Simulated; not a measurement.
**LaTiO3 under changes of volume**

One of the cells (12.047 Å³/atom); the others are scaled copies at fixed shape and fractional positions:

```xyz
5
Lattice="3.9200 0.0000 0.0000 0.0000 3.9200 0.0000 0.0000 0.0000 3.9200" Properties=species:S:1:pos:R:3 pbc="T T T"
La    0.0000    0.0000    0.0000
Ti    1.9600    1.9600    1.9600
O     0.0000    1.9600    1.9600
O     1.9600    1.9600    0.0000
O     1.9600    0.0000    1.9600
```

Measurements of this composition are mostly on another form, of space group No. 62.

| Property | Result |
| --- | --- |
| Program | unnamed code |
| Functional | PBE |
| Potentials or basis | built-in PAW |
| Cutoff | 420 eV (not typed: the program's choice for these potentials) |
| k mesh | 7 × 7 × 7 |
| Occupations | fermi-dirac, width 0.05 eV |
| Spin | no spin polarisation |

| volume (Å³/atom) | energy over the lowest point (meV/atom) | pressure (GPa) |
| --- | --- | --- |
| 11.324 | 57.63 | 19.4 |
| 11.565 | 32.53 | 14.0 |
| 11.806 | 15.10 | 9.3 |
| 12.047 | 4.48 | 5.0 |
| 12.288 | 0.00 | 1.1 |
| 12.529 | ? | ? |
| 12.770 | 7.09 | -5.5 |

What does the run at 12.529 Å³/atom give?

Energy over the lowest point 1.02 meV/atom; pressure -2.4 GPa.

Worked out: A Birch-Murnaghan fit of order 3 (a polynomial in V^(-2/3)) to the other rows has its minimum at 12.36 Å³/atom with B0 = V·E''(V) = 182 GPa and B' = 4.5. It gives 1.07 meV/atom at 12.529 Å³/atom, against the run's 1.02, and -dE/dV = -2.4 GPa, against -2.4.

Energies are extrapolated to zero smearing.

Caveats: an odd number of electrons without spin polarisation forces a metal; a magnetic or distorted state may lie lower.

Run times: 7 timed runs behind this (PBE single point; inputs of 5 atoms) took 0.73 to 1.2 s of wall time each (median 0.82 s), on 2 threads of Intel Xeon 6975P-C (Granite Rapids). Launch command: `dft run input.yaml --threads 2 --pin off --max-ram 5120MiB --backend cpu --events-out ev --progress --plain --runs-dir out`. The hosts were shared, and the program was a development build.
